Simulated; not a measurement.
The guess for Hf4N2O was proposed by analogy with related compounds (R-3m, No. 166). Its size is a guess.

```xyz
7
Lattice="1.6400 0.9469 11.0333 -1.6400 0.9469 11.0333 0.0000 -1.8937 11.0333" Properties=species:S:1:pos:R:3 pbc="T T T"
Hf    0.0000    0.0000    4.1375
Hf    0.0000    0.0000   12.4125
Hf    0.0000    0.0000   28.9625
Hf    0.0000    0.0000   20.6875
N     0.0000    0.0000   24.8250
N     0.0000    0.0000    8.2750
O     0.0000    0.0000    0.0000
```

Theory: DFT PBE, scalar-relativistic, plane waves, PAW. Cutoff 420 eV, Gaussian smearing, Γ-centred meshes. Cell and atoms relax first on a coarse mesh, the cell is then made exact in the group found at 0.06 to 0.08 Å, and last on a converged mesh; the steps can't lower the symmetry of their start. No spin polarisation.

A guess keeps its type if space group and coordination stay and the shape of the cell changes little (axis ratios within about 15 %, angles within 6°); the volume may change.

Task: Does this structure survive the relaxation?

Result: It keeps its type. The symmetry stays R-3m (No. 166). The volume per atom shrinks by 7.6 %, from 14.7 to 13.6 Å³. The shortest distance goes from 2.34 Å (Hf–N and Hf–O) to 2.19 Å (Hf–N). The ratio c/a of the conventional cell changes by a factor of 0.96. Counting neighbours within 15 % of an atom's shortest distance, the start has Hf 3/6, N 6, O 6 and the end Hf 3/6, N 6, O 6.

Formation energies are uncorrected and refer to the elements' standard structures at the same level (N₂, O₂ as molecules).

Task: At what energy does it end?

Result: −1.58 eV/atom.

The last run used a 12×12×12 mesh for its 7-atom cell and Gaussian smearing of 0.10 eV. These runs have no spin–orbit coupling, which can matter for Hf. A structure relaxed within its symmetry needn't be a true minimum. Another cell of the same search, in P-3m1, lies 40 meV/atom lower, so this cell isn't the stable form at this level.

In counts of neighbours, a slash parts the counts of unlike sites.

Timing: 3 of the runs behind this (PBE cell relaxation; inputs of 7 atoms) took 2.3 to 9.7 min of wall time each, on one thread of Arm Neoverse V1. Launch command: `dft run input.yaml --threads 1 --pin off --max-ram 2560MiB --backend cpu --events-out ev --progress --plain --runs-dir out`. The hosts were shared, and the program was a development build.
